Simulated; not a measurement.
Energy ranking of Al4Cl structures

These are results of DFT PBE, scalar-relativistic, plane waves, PAW, not measurements. All cells share a 420 eV cutoff and Γ-centred k meshes spaced at most about 0.3 Å⁻¹ (about 0.25 or finer for metals, 2π included). No spin polarisation.

The zero of energy is the elements' standard structures at the same level (Cl₂ as a molecule); no fitted shifts are applied.

These are static total energies at zero pressure. Larger cells and other orderings weren't all tried, so the list isn't exhaustive.

Invented guesses were relaxed alike, and ends that match in structure were merged. ΔE counts from the first row. Coordination counts Al atoms around Cl (those within 1.25 times the shortest such distance or 1.15 times the sum of covalent radii, 1.27 where that leaves under three; a plus sign parts nearer from farther groups; the shortest distance is added where it exceeds 1.18 times the sum of covalent radii). The ends were matched against large subsets of the Crystallography Open Database and the Materials Project, so a missing match doesn't prove that a structure is unreported.

```
#         reached from  type and space group  atoms  Å³/atom        coordination  ΔE (meV/atom)  gap on mesh (eV)  in databases
1  SrIn4 type (I4/mmm)      I4/mmm (No. 139)      5     20.4   Cl 8+8 from 3.1 Å              0              0.00      no match
2          random cell      P6/mmm (No. 191)      5     22.6    Cl 12 from 3.2 Å            179              0.00      no match
3          random cell       P-43m (No. 215)      5     21.1                Cl 4            331              0.00      no match
4    Mn4N type (Pm-3m)       Pm-3m (No. 221)      5     26.2  Cl 12+8 from 3.6 Å            357              0.00      no match
5          random cell       Im-3m (No. 229)      5     24.2     Cl 8 from 2.7 Å            484              0.00      no match
6    Mn4N type (Pm-3m)       Pm-3m (No. 221)      5     23.4                Cl 6            633              0.00      no match
```

The lowest: Space group I4/mmm (No. 139), tetragonal, a = 3.936 Å, c = 13.171 Å. Al on a site of symmetry -4m2 has 8 Al at 2.78–2.79 Å; Al on a site of symmetry 4mm is surrounded by 1 Al at 2.62 Å, 4 Al at 2.79 Å and 4 Cl at 3.08 Å; Cl is surrounded by 8 Al at 3.08 Å and 8 Al at 3.84 Å. Its energy over the elements is +0.07 eV/atom. It can't be a ground state, since the elements alone are lower. An observed structure of this formula, if there is one, may be missing.

```xyz
5
Lattice="-1.9680 1.9680 6.5857 1.9680 -1.9680 6.5857 1.9680 1.9680 -6.5857" Properties=species:S:1:pos:R:3 pbc="T T T"
Al    1.9680    0.0000    3.2928
Al    0.0000    1.9680    3.2928
Al    0.0000    0.0000    5.2768
Al    0.0000    0.0000    7.8946
Cl    0.0000    0.0000    0.0000
```

The second: Space group P6/mmm (No. 191), hexagonal, a = 4.981 Å, c = 5.251 Å. Around Al lie 2 Al at 2.60–2.65 Å, 3 Al at 2.88 Å and 3 Cl at 3.17 Å; Cl has 12 Al at 3.17 Å (long against covalent radii, as for large ions). Counting Al atoms around Cl, the first has Cl 8+8 from 3.1 Å and the second has Cl 12 from 3.2 Å. Cells relaxed within their symmetry can be saddle points.

Space group P6/mmm (No. 191). a = 4.981 Å, b = 4.981 Å, c = 5.251 Å, α = 90.00°, β = 90.00°, γ = 120.00°
| atom | site | symmetry | x | y | z |
| --- | --- | --- | --- | --- | --- |
| Al | 4h | 3m. | 0.3333 | 0.6667 | 0.2476 |
| Cl | 1b | 6/mmm | 0.0000 | 0.0000 | 0.5000 |

Some candidate types were left out of the draw beforehand, so a known form may be missing.
